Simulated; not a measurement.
System: CoF2, 6 atoms in the cell.

```
Co F
1.0
     4.69500    0.00000    0.00000
     0.00000    4.69500    0.00000
     0.00000    0.00000    3.18000
Co F
2 4
Direct
  0.00000 0.00000 0.00000
  0.50000 0.50000 0.50000
  0.30300 0.30300 0.00000
  0.69700 0.69700 0.00000
  0.80300 0.19700 0.50000
  0.19700 0.80300 0.50000
```

All numbers below come from PBE, plane waves, PAW datasets (generated soft set 1) (development build).

Cutoff 420 eV; k-mesh 4×4×6 Γ-centred; fixed occupations; starting moments Co1 3, Co2 -3 μB.

**Question.** How large is the gap on this mesh, is it direct, and where do the band edges lie (fractions of the reciprocal vectors of this cell)?

**Answer.** 0.52 eV, indirect from (-0.500, -0.500, 0.000) to (-0.500, -0.500, -0.500); the smallest direct gap is 0.63 eV.

**Question.** List the levels near the gap for spin up at (0.000, 0.000, 0.000), (0.000, 0.250, 0.333), (0.250, 0.250, 0.333), (0.250, -0.500, 0.000), (0.250, -0.500, 0.167), (-0.500, -0.500, 0.000), (-0.500, -0.500, -0.500), in eV from the top of the valence band (v1 is the highest filled band, c1 the lowest empty one).

**Answer.** 
| k | v4 | v3 | v2 | v1 | c1 | c2 | c3 |
| --- | --- | --- | --- | --- | --- | --- | --- |
| (0.000, 0.000, 0.000) | -1.69 | -1.30 | -0.51 | 0.00 | 0.82 | 2.07 | 2.19 |
| (0.000, 0.250, 0.333) | -1.53 | -1.35 | -0.15 | -0.07 | 0.64 | 1.76 | 1.92 |
| (0.250, 0.250, 0.333) | -1.55 | -1.21 | -0.17 | -0.08 | 0.62 | 1.67 | 1.90 |
| (0.250, -0.500, 0.000) | -1.54 | -1.20 | -0.42 | -0.09 | 0.78 | 1.68 | 2.17 |
| (0.250, -0.500, 0.167) | -1.58 | -1.31 | -0.29 | -0.12 | 0.72 | 1.74 | 2.01 |
| (-0.500, -0.500, 0.000) | -1.72 | -1.31 | -0.37 | 0.00 | 0.79 | 1.50 | 2.20 |
| (-0.500, -0.500, -0.500) | -1.52 | -1.18 | -0.15 | -0.11 | 0.52 | 1.74 | 1.81 |

**Question.** List the levels near the gap for spin down at (0.000, 0.000, 0.000), (0.000, 0.250, 0.333), (0.250, 0.250, 0.333), (0.250, -0.500, 0.000), (0.250, -0.500, 0.167), (-0.500, -0.500, 0.000), (-0.500, -0.500, -0.500), in eV from the top of the valence band (v1 is the highest filled band, c1 the lowest empty one).

**Answer.** 
| k | v4 | v3 | v2 | v1 | c1 | c2 | c3 |
| --- | --- | --- | --- | --- | --- | --- | --- |
| (0.000, 0.000, 0.000) | -1.69 | -1.30 | -0.51 | 0.00 | 0.82 | 2.07 | 2.19 |
| (0.000, 0.250, 0.333) | -1.53 | -1.35 | -0.15 | -0.07 | 0.64 | 1.76 | 1.92 |
| (0.250, 0.250, 0.333) | -1.54 | -1.44 | -0.16 | -0.08 | 0.62 | 1.82 | 1.96 |
| (0.250, -0.500, 0.000) | -1.54 | -1.20 | -0.42 | -0.09 | 0.78 | 1.68 | 2.17 |
| (0.250, -0.500, 0.167) | -1.58 | -1.31 | -0.29 | -0.12 | 0.72 | 1.74 | 2.01 |
| (-0.500, -0.500, 0.000) | -1.72 | -1.31 | -0.37 | 0.00 | 0.79 | 1.50 | 2.20 |
| (-0.500, -0.500, -0.500) | -1.52 | -1.18 | -0.15 | -0.11 | 0.52 | 1.74 | 1.81 |

A gap read on the mesh is an upper bound of this method's gap, since the mesh can miss a band edge. The k-mesh is modest, so these values aren't fully converged in k. One magnetic order was tried; another may lie lower. Semilocal functionals give gaps that mostly lie well below measured ones.
